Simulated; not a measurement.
Level of theory: DFT PBE, scalar-relativistic, plane waves, PAW. All cells share a 420 eV cutoff and Γ-centred k meshes spaced at most about 0.3 Å⁻¹ (about 0.25 or finer for metals, 2π included). No spin polarisation.

Each guess is relaxed in cell and atoms at zero pressure, on a coarse mesh first where it starts far from rest and then on a converged one. The steps can't lower the symmetry of the start, but it can rise. Energies are static (0 K, no zero-point motion).

Two unrelaxed guesses for AlGa2Sb3:

A.

```yaml
crystal:
  lattice:
    - [4.06988, 0.00000, 0.00000]
    - [-2.03494, 3.52462, 0.00000]
    - [0.00000, 0.00000, 9.96912]
  atoms:
    - { symbol: Al, position: [0.33333, 0.66667, 0.41667] }
    - { symbol: Ga, position: [0.00000, 0.00000, 0.75000] }
    - { symbol: Ga, position: [0.66667, 0.33333, 0.08333] }
    - { symbol: Sb, position: [0.00000, 0.00000, 0.00000] }
    - { symbol: Sb, position: [0.33333, 0.66667, 0.66667] }
    - { symbol: Sb, position: [0.66667, 0.33333, 0.33333] }
```

B.

```yaml
crystal:
  lattice:
    - [4.05507, 0.00000, 0.00000]
    - [-2.02753, 3.51179, 0.00000]
    - [0.00000, 0.00000, 20.08415]
  atoms:
    - { symbol: Al, position: [0.66667, 0.33333, 0.83356] }
    - { symbol: Al, position: [0.33333, 0.66667, 0.33356] }
    - { symbol: Ga, position: [0.66667, 0.33333, 0.16689] }
    - { symbol: Ga, position: [0.66667, 0.33333, 0.50023] }
    - { symbol: Ga, position: [0.33333, 0.66667, 0.00023] }
    - { symbol: Ga, position: [0.33333, 0.66667, 0.66689] }
    - { symbol: Sb, position: [0.66667, 0.33333, 0.29141] }
    - { symbol: Sb, position: [0.66667, 0.33333, 0.62474] }
    - { symbol: Sb, position: [0.66667, 0.33333, 0.95807] }
    - { symbol: Sb, position: [0.33333, 0.66667, 0.12474] }
    - { symbol: Sb, position: [0.33333, 0.66667, 0.45807] }
    - { symbol: Sb, position: [0.33333, 0.66667, 0.79141] }
```

**Question.** Where do they end, and which end is lower?

**Answer.** A ends lower, by 11 meV/atom. A: P3m1 at 23.8 Å³/atom → P3m1 at 30.1 Å³/atom; B: P6_3mc at 23.8 Å³/atom → P6_3mc at 30.0 Å³/atom. Counting Sb atoms around Al and Ga (those within 1.25 times the shortest such distance or 1.15 times the sum of covalent radii), the end of A and the end of B both have Al 4, Ga 4. End of A. Conventional cell: a = 4.397 Å, c = 10.767 Å. Al has 4 Sb at 2.69–2.70 Å; Ga on its first site has 4 Sb at 2.69 Å; Sb on its first site has 4 Ga at 2.69 Å; 3 more sites not described. End of B. Conventional cell: a = 4.383 Å, c = 21.665 Å. Around Al lie 4 Sb at 2.69–2.71 Å; Ga on its first site has 4 Sb at 2.69–2.70 Å; Sb on its first site has 3 Al at 2.69 Å and 1 Ga at 2.70 Å; 3 more sites not described.

Cells without such a test can be saddle points. Shaken at random and relaxed again, the end of A came back. For metals, differences of a few meV/atom aren't resolved. Spin–orbit coupling, which can matter for Sb, is left out.
